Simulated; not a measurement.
Method: DFT PBE, scalar-relativistic, plane waves, PAW. All cells share a 420 eV cutoff and Γ-centred k meshes spaced about 0.3 Å⁻¹ or finer (0.25 for metals, 2π included). Collinear spin where magnetic atoms keep a moment.

Relaxed structures of ScW, with energies over the first row. Coordination counts all near atoms (those within 1.25 times the shortest distance at each site; a plus sign parts nearer from farther groups; a slash parts the counts of unlike sites).

```csv
#,form,sites,V (Å³/atom),coordination,ΔE (meV/atom),moments
1,P4/nmm,Sc 2c; W 2c,19.9,"Sc 13, W 13",0,no moments
2,Cmme,"Sc 4g, 4g; W 4g, 4g",19.1,"Sc 4+6/6+6, W 8+6",86,no moments
```

A further structure, relaxed alike (ferromagnetic moments up to 0.2 μB):

```xyz
8
Lattice="3.2083 0.0000 0.0000 0.0000 3.2083 0.0000 0.0000 0.0000 15.5496" Properties=species:S:1:pos:R:3 pbc="T T T"
Sc    0.0000    1.6041   11.4457
Sc    1.6041    0.0000    4.1039
Sc    1.6041    0.0000    8.8910
Sc    0.0000    1.6041    6.6586
W     0.0000    1.6041   14.7223
W     1.6041    0.0000   13.2326
W     1.6041    0.0000    0.8274
W     0.0000    1.6041    2.3170
```

Question: Place it among the others.

Answer: It is the lowest, 16 meV/atom below row 1, with space group P4/nmm (No. 129) and 20.0 Å³/atom. Counting all near atoms, this cell has Sc 12/4+9, W 13/8+6 and row 1 has Sc 13, W 13. Sc on its first site is surrounded by 4 W at 2.89 Å, 4 Sc at 3.21 Å, 1 W at 3.28 Å and 4 Sc at 3.42 Å; Sc on its second site is surrounded by 8 Sc at 3.18–3.21 Å and 4 Sc at 3.42 Å; W on its first site is surrounded by 8 W at 2.71–2.81 Å, 5 W at 3.14–3.21 Å and 1 Sc at 3.28 Å; W on its second site has 4 W at 2.71 Å, 4 Sc at 2.89 Å and 5 W at 3.14–3.21 Å.

Even the lowest cell shown lies +0.09 eV/atom against the elements' standard structures at this level. The k mesh leaves some 4 meV/atom of noise in the energy of each metallic cell. These runs have no spin–orbit coupling, which can matter for W. Another magnetic order may lie lower. Trial moments fell under 0.15 μB along the way in P4/nmm and Cmme; another start might hold them. With atoms moved at random, row 1 came back. Row 2 and the further cell had no clear such test and can be saddle points. Some types were kept out of the candidates beforehand, so the set may lack a known form.

Wall times, where recorded: PBE single point (2 runs, 4 to 8 atoms), 14 to 31 s each on one thread; PBE cell relaxation (3 runs, 4 to 8 atoms), 63 s to 11 min each on one thread; PBE phonon run, 10 min on 3 threads. They ran on Intel Xeon at 2.7 GHz. Launch command of the longest: `dft run input.yaml --threads 1 --pin off --max-ram 2560MiB --backend cpu --events-out ev --progress --plain --runs-dir out`. The times give a sense of scale, and aren't a controlled comparison. The hosts were shared, so the times are rough. The program was a development build.
